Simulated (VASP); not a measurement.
# Mg2Si in VASP: how settings move the PBE single point

Aim: see what changed inputs do to the PBE single point of Mg2Si built on the antifluorite prototype, under +1.0 % equal strain in all directions.

Code: VASP 6.6.1. PAW datasets, plane waves. The values are computed, spin-unpolarised, and not measurements.

### 1 Starting point

The cell comes from an earlier relaxation with r2SCAN in another program.

The symmetry is Fm-3m (No. 225, cubic); a = 6.401 Å in the conventional setting, 21.86 Å³ an atom. Around Si lie 8 Mg at 2.77 Å; around Mg lie 4 Si at 2.77 Å.

Structure file:

```xyz
3
Lattice="0.0000 3.2007 3.2007 3.2007 0.0000 3.2007 3.2007 3.2007 0.0000" Properties=species:S:1:pos:R:3 pbc="T T T"
Si    0.0000    0.0000    0.0000
Mg    1.6003    1.6003    1.6003
Mg    4.8010    4.8010    4.8010
```

### 2 The reference run

Input file INCAR:

```
ENCUT = 520.000000
SIGMA = 0.020000
EDIFF = 1.00e-07
GGA = PE
PREC = Accurate
IBRION = -1
ISIF = 2
ISMEAR = -1
NBANDS = 11
NELM = 120
NSW = 0
LASPH = .TRUE.
LCHARG = .FALSE.
LWAVE = .FALSE.
LREAL = .FALSE.
```

Input file KPOINTS:

```
KPOINTS created by Atomic Simulation Environment
0
Gamma
8 8 8
0 0 0
```

Input file POSCAR:

```
Si Mg
 1.0000000000000000
     0.0000000000000000    3.2006528173000000    3.2006528173000000
     3.2006528173000000    0.0000000000000000    3.2006528173000000
     3.2006528173000000    3.2006528173000000    0.0000000000000000
 Si  Mg
   1   2
Cartesian
  0.0000000000000000  0.0000000000000000  0.0000000000000000
  1.6003264086500000  1.6003264086500000  1.6003264086500000
  4.8009792259499999  4.8009792259499999  4.8009792259499999
```

A file KPOINTS_OPT adds named points for the levels; it doesn't enter the self-consistent loop.

Potentials: the recommended PBE PAW datasets, 8 valence electrons.

Launch:

```
> mpirun -np 1 vasp_std
```

The closing lines of the self-consistent loop in OSZICAR:

```text
DAV:  11    -0.890988949092E+01    0.94278E-05   -0.22138E-05   725   0.172E-02    0.162E-02
DAV:  12    -0.890988947453E+01    0.16385E-07   -0.74075E-06   695   0.112E-02    0.335E-03
DAV:  13    -0.890988951012E+01   -0.35588E-07   -0.19967E-07   728   0.234E-03
   1 F= -.89098895E+01 E0= -.89098850E+01  d E =-.911825E-05
```

Run time: 22 s. Hardware: 1 MPI rank of Intel Xeon Platinum 8488C, shared host; peak memory 0.2 GiB.

It gives: energy (σ→0) -8.9099 eV, pressure -1.03 GPa, gap on the mesh 0.24 eV.

### 3 Altered input 1

Input file INCAR:

```
ENCUT = 520.000000
EDIFF = 1.00e-07
GGA = PE
PREC = Accurate
IBRION = -1
ISIF = 2
NSW = 0
LASPH = .TRUE.
LCHARG = .FALSE.
LWAVE = .FALSE.
LREAL = .FALSE.
NELECT = 7.9
ISMEAR = 1
SIGMA = 0.2
NBANDS = 16
NELM = 89
```

KPOINTS is that of step 2.

POSCAR is that of step 2.

Launch:

```
> mpirun -np 1 vasp_std
```

Standard output, without the iteration lines:

```text
POSCAR found type information on POSCAR SiMg
 POSCAR found :  2 types and       3 ions
 LDA part: xc-table for (Slater+PW92), standard interpolation
 POSCAR, INCAR and KPOINTS ok, starting setup
 FFT: planning ... GRIDC
 FFT: planning ... GRID_SOFT
 FFT: planning ... GRID
 WAVECAR not read
 entering main loop
 the old and the new charge density differ
    0.333E+00
```

OSZICAR:

```text
N       E                     dE             d eps       ncg     rms          rms(c)
DAV:   1     0.382375196029E+01    0.38238E+01   -0.22246E+03   928   0.310E+02
DAV:   2    -0.922178105897E+01   -0.13046E+02   -0.12298E+02  1224   0.577E+01
DAV:   3    -0.972010610782E+01   -0.49833E+00   -0.49352E+00  1224   0.797E+00
DAV:   4    -0.972331265637E+01   -0.32065E-02   -0.32063E-02  1120   0.815E-01
DAV:   5    -0.972334773359E+01   -0.35077E-04   -0.35077E-04  1280   0.845E-02    0.333E+00
DAV:   6    -0.930326069982E+01    0.42009E+00   -0.67341E-01  1128   0.209E+00    0.182E+00
DAV:   7    -0.924271816803E+01    0.60543E-01   -0.29188E-01  1200   0.147E+00    0.833E-01
DAV:   8    -0.924319852151E+01   -0.48035E-03   -0.15739E-02  1048   0.435E-01    0.276E-01
DAV:   9    -0.924282197927E+01    0.37654E-03   -0.11008E-03  1136   0.992E-02    0.123E-01
DAV:  10    -0.924290060607E+01   -0.78627E-04   -0.18659E-04  1096   0.452E-02    0.562E-02
DAV:  11    -0.924289116484E+01    0.94412E-05   -0.14163E-05  1136   0.109E-02    0.231E-02
DAV:  12    -0.924289000048E+01    0.11644E-05   -0.78141E-06  1104   0.807E-03    0.387E-03
DAV:  13    -0.924288991004E+01    0.90448E-07   -0.27174E-07  1168   0.197E-03
   1 F= -.92428899E+01 E0= -.92432073E+01  d E =0.952085E-03
```

Parts of OUTCAR:

```text
k-points           NKPTS =     29   k-points in BZ     NKDIM =     29   number of bands    NBANDS=     16

   NELECT =       7.9000    total number of electrons

   dimension x,y,z NGX =    36 NGY =   36 NGZ =   36
   dimension x,y,z NGXF=    72 NGYF=   72 NGZF=   72

  energy-cutoff  :      520.00
  volume of cell :       65.58
      direct lattice vectors                 reciprocal lattice vectors
     0.000000000  3.200652817  3.200652817    -0.156218131  0.156218131  0.156218131
     3.200652817  0.000000000  3.200652817     0.156218131 -0.156218131  0.156218131
     3.200652817  3.200652817  0.000000000     0.156218131  0.156218131 -0.156218131

 k-points in reciprocal lattice and weights: KPOINTS created by Atomic Simulation Env
   0.00000000  0.00000000  0.00000000       0.002
   0.12500000  0.00000000  0.00000000       0.016
   0.25000000  0.00000000  0.00000000       0.016
   0.37500000  0.00000000  0.00000000       0.016
   0.50000000  0.00000000  0.00000000       0.008
   0.12500000  0.12500000  0.00000000       0.012
   0.25000000  0.12500000  0.00000000       0.047
   0.37500000  0.12500000  0.00000000       0.047
[... 21 more k-points ...]

 E-fermi :   3.2084

 k-point     1 :       0.0000    0.0000    0.0000
  band No.  band energies     occupation
      1      -5.5596      2.00000
      2       3.4371     -0.06866
      3       3.4371     -0.06866
      4       3.4371     -0.06866
      5       5.1977     -0.00000
      6       6.0139     -0.00000
      7       6.0139     -0.00000
      8       6.0139     -0.00000
      9       9.0939      0.00000
     10       9.0939      0.00000
     11       9.7381      0.00000
     12      10.7121      0.00000
     13      10.7121      0.00000
     14      10.7121      0.00000
     15      14.5405      0.00000
     16      20.1735      0.00000

 k-point     2 :       0.1250    0.0000    0.0000
  band No.  band energies     occupation
      1      -5.4236      2.00000
      2       2.3040      2.00000
      3       3.2871      0.38760
      4       3.2871      0.38760
      5       5.4212     -0.00000
      6       6.2800     -0.00000
      7       6.2800     -0.00000
      8       6.6595     -0.00000
      9       8.5091      0.00000
     10       8.5091      0.00000
     11      10.1155      0.00000
     12      10.6785      0.00000
     13      11.8045      0.00000
     14      11.8045      0.00000
     15      15.3344      0.00000
     16      18.7161      0.00000

 k-point     3 :       0.2500    0.0000    0.0000
  band No.  band energies     occupation
      1      -5.0375      2.00000
      2       0.7017      2.00000
      3       3.0172      2.03986
      4       3.0172      2.03986
      5       5.0429     -0.00000
      6       6.4657     -0.00000
      7       6.4657     -0.00000
      8       8.1835      0.00000
      9       8.4836      0.00000
     10       8.4836      0.00000
     11       9.5669      0.00000
     12      12.5111      0.00000
     13      13.7702      0.00000
     14      13.7702      0.00000
     15      16.1438      0.00000
     16      16.1438      0.00000

[... the tables of k-points 4 to 29 left out ...]

  Total       -1.0266225     -1.0266225     -1.0266225      0.0000000      0.0000000      0.0000000
  in kB      -25.0827795    -25.0827795    -25.0827795      0.0000000      0.0000000      0.0000000
  external PRESSURE =     -25.0827795 kB  Pullay stress =       0.0000000 kB

 POSITION                                       TOTAL-FORCE (eV/Angst)
 -----------------------------------------------------------------------------------
      0.00000      0.00000      0.00000         0.000000     -0.000000     -0.000000
      1.60033      1.60033      1.60033        -0.000000     -0.000000     -0.000000
      4.80098      4.80098      4.80098         0.000000      0.000000      0.000000
 -----------------------------------------------------------------------------------
    total drift:                               -0.000000     -0.000000     -0.000000

  FREE ENERGIE OF THE ION-ELECTRON SYSTEM (eV)
  ---------------------------------------------------
  free  energy   TOTEN  =        -9.2428899100 eV

  energy  without entropy=       -9.2438419948  energy(sigma->0) =       -9.24320727
```

Run time: 25 s. Hardware: 1 MPI rank of Intel Xeon Platinum 8488C, shared host; peak memory 0.2 GiB.

Changed: NELECT = 7.9, ISMEAR = 1, SIGMA = 0.2, NBANDS = 16, NELM = 89. The run ends normally. Its total energy is on another scale than the reference's; the pressure goes from -1.0 to -2.5 GPa. Methfessel–Paxton smearing doesn't suit an insulator: it can give occupations over two and under zero at the band edges, with a Fermi level inside a band. The pressure of a charged cell depends on the background and is no physical response. The cell is charged, with a uniform background to balance it.

### 4 Altered input 2

Input file INCAR:

```
SIGMA = 0.020000
EDIFF = 1.00e-07
GGA = PE
PREC = Accurate
IBRION = -1
ISIF = 2
ISMEAR = -1
NBANDS = 11
NSW = 0
LASPH = .TRUE.
LCHARG = .FALSE.
LWAVE = .FALSE.
ENCUT = 400
ALGO = All
LREAL = Auto
NELM = 68
```

KPOINTS is that of step 2.

POSCAR is that of step 2.

Launch:

```
> mpirun -np 1 vasp_std
```

Printed to the terminal (iteration lines stand in OSZICAR):

```text
POSCAR found type information on POSCAR SiMg
 POSCAR found :  2 types and       3 ions
 -----------------------------------------------------------------------------
|                                                                             |
|                                                                             |
|     You have a (more or less) 'small supercell' and for smaller cells       |
|     it is recommended to use the reciprocal-space projection scheme!        |
|     The real-space optimization is not efficient for small cells and it     |
|     is also less accurate ...                                               |
|     Therefore, set LREAL=.FALSE. in the INCAR file.                         |
|                                                                             |
 -----------------------------------------------------------------------------

 LDA part: xc-table for (Slater+PW92), standard interpolation
 POSCAR, INCAR and KPOINTS ok, starting setup
 FFT: planning ... GRIDC
 FFT: planning ... GRID_SOFT
 FFT: planning ... GRID
 WAVECAR not read
 entering main loop
 gam= 0.000 g(H,U,f)=  0.109E+01 0.791E+00 0.147E-10 ort(H,U,f) = 0.000E+00 0.000E+00 0.000E+00
 gam= 0.000 trial= 0.400  step=  0.6105 mean=  0.4000
 gam= 0.041 g(H,U,f)=  0.445E-01 0.317E-01 0.139E-06 ort(H,U,f) =-0.130E+00 0.161E+00 0.766E-06
 gam= 0.041 trial= 0.421  step=  1.0439 mean=  0.4210
 gam= 0.131 g(H,U,f)=  0.921E-02 0.783E-03 0.227E-06 ort(H,U,f) =-0.623E-02 0.604E-02 0.201E-05
 gam= 0.131 trial= 0.483  step=  0.8442 mean=  0.4833
 gam= 0.095 g(H,U,f)=  0.932E-03 0.186E-04 0.700E-08 ort(H,U,f) =-0.269E-03 0.239E-03 0.133E-06
 gam= 0.095 trial= 0.519  step=  0.8220 mean=  0.5194
 gam= 0.076 g(H,U,f)=  0.716E-04 0.404E-06 0.150E-09 ort(H,U,f) =-0.750E-05 0.398E-05-0.304E-08
 gam= 0.076 trial= 0.550  step=  0.9057 mean=  0.5497
 gam= 0.088 g(H,U,f)=  0.627E-05 0.832E-07 0.284E-09 ort(H,U,f) = 0.771E-07 0.408E-07-0.113E-09
 gam= 0.088 trial= 0.585  step=  0.9178 mean=  0.5853
 gam= 0.089 g(H,U,f)=  0.553E-06 0.135E-07 0.468E-10 ort(H,U,f) = 0.881E-07 0.368E-07 0.111E-09
 gam= 0.089 trial= 0.619  step=  0.6983 mean=  0.6185
 gam= 0.111 g(H,U,f)=  0.583E-07 0.424E-08 0.132E-10 ort(H,U,f) = 0.125E-06 0.939E-08 0.301E-10
 gam= 0.111 trial= 0.627  step=  0.5268 mean=  0.6265
 gam= 0.000 g(H,U,f)=  0.129E-07 0.191E-08 0.578E-11 ort(H,U,f) = 0.261E-07 0.354E-08 0.109E-10
 gam= 0.000 trial= 0.617  step=  0.9473 mean=  0.6165
 final diagonalization occupied
```

OSZICAR:

```text
N       E                     dE             d eps       ncg     rms           ort
DAV:   1     0.325672887183E+01    0.32567E+01   -0.29790E+03   319   0.505E+02
DAV:   2    -0.895249795350E+01   -0.12209E+02   -0.11454E+02   319   0.593E+01
DAV:   3    -0.946033175347E+01   -0.50783E+00   -0.50547E+00   319   0.999E+00
DAV:   4    -0.946441933749E+01   -0.40876E-02   -0.40872E-02   319   0.114E+00
DAV:   5    -0.946446461311E+01   -0.45276E-04   -0.45275E-04   319   0.120E-01
SDA:   6    -0.828931732196E+01    0.11751E+01   -0.45275E-04   319   0.188E+01   0.000E+00
CGA:   7    -0.886556793254E+01   -0.57625E+00   -0.57287E+00   319   0.762E-01   0.310E-01
CGA:   8    -0.890599342656E+01   -0.40425E-01   -0.40430E-01   319   0.100E-01  -0.191E-03
CGA:   9    -0.891019707966E+01   -0.42037E-02   -0.42090E-02   319   0.951E-03  -0.299E-04
CGA:  10    -0.891058609844E+01   -0.38902E-03   -0.38955E-03   319   0.720E-04  -0.352E-05
CGA:  11    -0.891061858438E+01   -0.32486E-04   -0.32464E-04   319   0.636E-05   0.118E-06
CGA:  12    -0.891062152824E+01   -0.29439E-05   -0.29225E-05   319   0.566E-06   0.125E-06
CGA:  13    -0.891062173525E+01   -0.20701E-06   -0.20152E-06   319   0.626E-07   0.134E-06
SDA:  14    -0.891062175452E+01   -0.19270E-07   -0.20390E-07   319   0.148E-07   0.297E-07
   1 F= -.89106218E+01 E0= -.89106172E+01  d E =-.913360E-05
```

OUTCAR, selected sections:

```text
k-points           NKPTS =     29   k-points in BZ     NKDIM =     29   number of bands    NBANDS=     11

   NELECT =       8.0000    total number of electrons

   dimension x,y,z NGX =    30 NGY =   30 NGZ =   30
   dimension x,y,z NGXF=    60 NGYF=   60 NGZF=   60

  energy-cutoff  :      400.00
  volume of cell :       65.58
      direct lattice vectors                 reciprocal lattice vectors
     0.000000000  3.200652817  3.200652817    -0.156218131  0.156218131  0.156218131
     3.200652817  0.000000000  3.200652817     0.156218131 -0.156218131  0.156218131
     3.200652817  3.200652817  0.000000000     0.156218131  0.156218131 -0.156218131

 k-points in reciprocal lattice and weights: KPOINTS created by Atomic Simulation Env
   0.00000000  0.00000000  0.00000000       0.002
   0.12500000  0.00000000  0.00000000       0.016
   0.25000000  0.00000000  0.00000000       0.016
   0.37500000  0.00000000  0.00000000       0.016
   0.50000000  0.00000000  0.00000000       0.008
   0.12500000  0.12500000  0.00000000       0.012
   0.25000000  0.12500000  0.00000000       0.047
   0.37500000  0.12500000  0.00000000       0.047
[... 21 more k-points ...]

 E-fermi :   3.5690

 k-point     1 :       0.0000    0.0000    0.0000
  band No.  band energies     occupation
      1      -5.5579      2.00000
      2       3.4511      1.99444
      3       3.4511      1.99444
      4       3.4511      1.99444
      5       5.1876      0.00000
      6       5.9874      0.00000
      7       5.9874      0.00000
      8       5.9874      0.00000
      9       9.0713      0.00000
     10       9.0713      0.00000
     11       9.7030      0.00000

 k-point     2 :       0.1250    0.0000    0.0000
  band No.  band energies     occupation
      1      -5.4210      2.00000
      2       2.3059      2.00000
      3       3.2986      2.00000
      4       3.2986      2.00000
      5       5.4034      0.00000
      6       6.2563      0.00000
      7       6.2563      0.00000
      8       6.6510      0.00000
      9       8.4775      0.00000
     10       8.4775      0.00000
     11      10.0700      0.00000

 k-point     3 :       0.2500    0.0000    0.0000
  band No.  band energies     occupation
      1      -5.0321      2.00000
      2       0.6942      2.00000
      3       3.0260      2.00000
      4       3.0260      2.00000
      5       5.0241      0.00000
      6       6.4394      0.00000
      7       6.4394      0.00000
      8       8.1734      0.00000
      9       8.4537      0.00000
     10       8.4537      0.00000
     11       9.5194      0.00000

 k-point     4 :       0.3750    0.0000    0.0000
  band No.  band energies     occupation
      1      -4.4947      2.00000
      2      -0.6380      2.00000
      3       2.8273      2.00000
      4       2.8273      2.00000
      5       4.7248      0.00000
      6       6.1459      0.00000
      7       6.1459      0.00000
      8       8.5477      0.00000
      9       9.6599      0.00000
     10       9.6599      0.00000
     11      10.3405      0.00000

[... the tables of k-points 5 to 29 left out ...]

  Total       -0.4148510     -0.4148510     -0.4148510     -0.0000000     -0.0000000     -0.0000000
  in kB      -10.1357762    -10.1357762    -10.1357762     -0.0000000     -0.0000000     -0.0000000
  external PRESSURE =     -10.1357762 kB  Pullay stress =       0.0000000 kB

 POSITION                                       TOTAL-FORCE (eV/Angst)
 -----------------------------------------------------------------------------------
      0.00000      0.00000      0.00000         0.000000     -0.000000     -0.000000
      1.60033      1.60033      1.60033         0.000000      0.000000      0.000000
      4.80098      4.80098      4.80098        -0.000000     -0.000000     -0.000000
 -----------------------------------------------------------------------------------
    total drift:                                0.000000     -0.000000     -0.000000

  FREE ENERGIE OF THE ION-ELECTRON SYSTEM (eV)
  ---------------------------------------------------
  free  energy   TOTEN  =        -8.9106217545 eV

  energy  without entropy=       -8.9106126209  energy(sigma->0) =       -8.91061719
```

Wall time 19 s (1 MPI rank of Intel Xeon Platinum 8488C, shared host); peak memory 0.17 GiB.

Changed: ENCUT = 400, ALGO = All, LREAL = Auto, NELM = 68. VASP runs to the end. Against the reference the energy moves by -0.2 meV/atom.

[end of part 1 of 2]
